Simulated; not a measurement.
The elements of this relaxed trial crystal are hidden behind letters.

```
lattice vectors (Å)
   4.4792    0.0000    0.0000
  -2.2396    3.8791    0.0000
   0.0000    0.0000    7.7480
fractional positions
X 0.3333 0.6667 0.5784
X 0.6667 0.3333 0.4216
Z 0.3333 0.6667 0.1932
Z 0.6667 0.3333 0.8068
Z 0.0000 0.0000 0.5000
Q 0.0000 0.0000 0.0000
```

Method: DFT PBE, scalar-relativistic, plane waves, PAW. Settings of the last relaxation (6-atom cell): 420 eV, 12×12×4 k points, Gaussian smearing of 0.10 eV, no spin polarisation.

- Space group: P-3m1 (No. 164)
- Conventional cell: a = 4.479 Å, c = 7.748 Å
- Volume per atom: 22.44 Å³
- Density: 6.75 g/cm³
- Formation energy: +0.01 eV/atom
- Gap on the 12×12×4 mesh of the 6-atom cell: 0 eV (a metal)

Energies are uncorrected and count from the elements' standard states at the same level.

Q: X is a d-block element of period 4, Z is a d-block element of period 5 and Q is a p-block element of period 4. Which elements are they?

A: X = Zn, Z = Cd, Q = Se, so the formula is Zn2Cd3Se. Density times volume gives a mean mass of 6.75 × 22.44/1.6605 = 91.2 u per atom, and this set has 91.2 u. Around Zn lie 3 Cd at 2.66 Å, 3 Zn at 2.86 Å and 4 Cd at 2.98–3.13 Å; Cd on a site of symmetry 3m is surrounded by 4 Zn at 2.98–3.13 Å, 3 Se at 2.99 Å and 3 Cd at 3.51 Å; Se has 6 Cd at 2.99 Å; 1 more site not described. Other sets within the hints have nearly the same mass, so mass alone doesn't settle it; this one was computed.

Symmetry constrained the relaxation, so the result can be a saddle point.

Timing: of two of the runs behind this (PBE cell relaxation; inputs of 6 atoms), the shorter took 51 s of wall time and the longer 5.3 min, on one thread of AMD EPYC 7R43 (Zen 3). Launch command: `dft run input.yaml --threads 1 --pin off --max-ram 2560MiB --backend cpu --events-out ev --progress --plain --runs-dir out`. The hosts were shared, so the times are rough. The program was a development build.
